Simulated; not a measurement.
**TlI (CsCl type): a single-point run**

Wanted: a converged single-point run for TlI (CsCl type), and a check of what comes out. The structure is shown as the input types it.

Method: DFT r2SCAN, scalar-relativistic, plane waves, PAW.

## (1) The system as given

The structure is cubic, space group Pm-3m (No. 221). Conventional cell: a = 8.022 Å, b = 8.022 Å, c = 8.022 Å, α = 90.00°, β = 90.00°, γ = 90.00°.

As a file:

```cif
data_structure
_symmetry_space_group_name_H-M 'Pm-3m'
_symmetry_Int_Tables_number 221
_cell_length_a 8.0218
_cell_length_b 8.0218
_cell_length_c 8.0218
_cell_angle_alpha 90.000
_cell_angle_beta 90.000
_cell_angle_gamma 90.000
_cell_volume 516.20
loop_
_atom_site_label
_atom_site_type_symbol
_atom_site_symmetry_multiplicity
_atom_site_Wyckoff_symbol
_atom_site_fract_x
_atom_site_fract_y
_atom_site_fract_z
_atom_site_occupancy
Tl1 Tl 1 a 0.00000 0.00000 0.00000 1
I1 I 1 b 0.50000 0.50000 0.50000 1
```

## (2) Input and run

input.yaml reads:

```yaml
crystal:
  lattice:
    - [8.02180526, 0.0, 0.0]
    - [0.0, 8.02180526, 0.0]
    - [0.0, 0.0, 8.02180526]
  atoms:
    - { symbol: Tl, position: [0.0, 0.0, 0.0] }
    - { symbol: I, position: [0.5, 0.5, 0.5] }
basis:
  ecutwfc: 500
  ecutrho_ratio: 4
kpoints:
  mp_grid: { grid: [6, 6, 6] }
hamiltonian:
  xc: r2scan
scf:
  occupations: { method: gaussian, width: 0.05 }
  max_iter: 50
output:
  forces: true
  stress: true
```

On the command line:

```bash
dft run input.yaml --threads 2 --pin off --max-ram 2662MiB --backend cpu --events-out ev --progress --plain --runs-dir out
```

What happens when this is run?

This run ends as converged. Convergence says nothing about whether the input makes sense.

Lengths in bohr were typed where ångström are read, so every distance is 1.89 times too long and the bonds are broken. The shortest distance in the input is 6.95 Å, between atoms 1 (Tl) and 2 (I).

What to do: divide the lengths by 1.8897.

Cost: of two timed runs behind this (inputs of 2 atoms), the shorter took 2.7 s of wall time and the longer 26 s, on 2 threads of Arm Neoverse V1. Of these: r2SCAN single point, 2.7 s. The hosts were shared, so the times are rough. The program was a development build.
